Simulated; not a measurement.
The calculation used an electronic-structure code, DFT PBE, scalar-relativistic, plane waves, PAW, and for the lanthanide a 4f-in-core norm-conserving potential. All cells share a 690 eV cutoff and Γ-centred k meshes spaced at most about 0.3 Å⁻¹ (about 0.25 or finer for metals, 2π included). No spin polarisation.

All energies are static (0 K, no zero-point motion).

Question: Which of these relaxed structures of SmF is the lowest in energy?
1. Space group P-6m2 (No. 187), hexagonal, a = 3.373 Å, c = 3.854 Å. Sm is surrounded by 6 F at 2.74 Å; around F lie 6 Sm at 2.74 Å.
2. Space group P6/mmm (No. 191), hexagonal, a = 3.767 Å, c = 4.465 Å. Sm is surrounded by 2 F at 2.23 Å; F is surrounded by 2 Sm at 2.23 Å.

Answer: 2. The other, cell 1, lies 0.31 eV/atom higher. Forms: cell 2 P6/mmm; cell 1 tungsten carbide type, P-6m2. Counting F atoms around Sm (those within 1.25 times the shortest such distance or 1.15 times the sum of covalent radii, 1.27 where that leaves under three): cell 2 has Sm 2; cell 1 has Sm 6. Both come from invented guesses. Shaken at random and relaxed again, cell 1 falls into a cell with space group Cmmm (No. 65), 196 meV/atom lower, so it is a saddle point or a shallow minimum.

Cells without such a test can be saddle points. Some structure types and database cells were kept out of the candidates from the start, so a known form may be missing.

The lanthanide is trivalent by construction, without f bands, f moments or other valences.
